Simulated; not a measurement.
**Phonon dispersion of GeCl2**

All numbers below come from DFT PBE+D3(BJ), scalar-relativistic, plane waves, PAW. Cutoff 420 eV, 6×6×2 k-points (Γ-centred), fixed occupations. No spin polarisation. Phonons by linear response, acoustic sum rule imposed.

The cell, relaxed at this level:
```
Ge Cl
1.0
     3.88887    0.00000    0.00000
    -1.94443    3.36786    0.00000
     0.00000    0.00000   12.58420
Ge Cl
2 4
Direct
  0.33333 0.66667 0.76219
  0.66667 0.33333 0.23781
  0.00000 0.00000 0.64389
  0.66667 0.33333 0.88026
  0.00000 0.00000 0.35611
  0.33333 0.66667 0.11974
```

The structure comes from a generated guess, relaxed at this level; another structure or a mixture of phases may lie lower. The q mesh is coarse, so values between its points are rough. Modes under 40 cm⁻¹ are poorly fixed.

Force constants from linear response on a 2×2×1 q mesh.

Question: Is the structure dynamically stable on this mesh?

Answer: No: at q = (0.000, -0.500, 0.000) a mode is imaginary, 69i cm⁻¹.

Question: Give the frequencies (cm⁻¹; i marks imaginary ones) at the irreducible q points, in fractions of the reciprocal vectors, the Γ row without the LO field.

Answer:
```csv
q,star,frequencies
0.000 0.000 0.000,1,0 0 0 12 12 31 31 33 33 43 151 151 152 152 193 202 232 258
0.000 -0.500 0.000,3,69i 69i 67i 61i 54 58 71 73 112 114 142 145 165 166 197 200 218 220
```

Timing: the PBE+D3(BJ) phonon run behind this took 12 min of wall time on one thread of Intel Xeon at 2.5 GHz (Skylake/Cascade Lake), with a peak memory of 1.1 GiB. Launch command: `dft run input.yaml --threads 1 --pin off --max-ram 2560MiB --backend cpu --events-out ev --progress --plain --runs-dir out`. The host was shared, so the time is rough. The program was a development build.
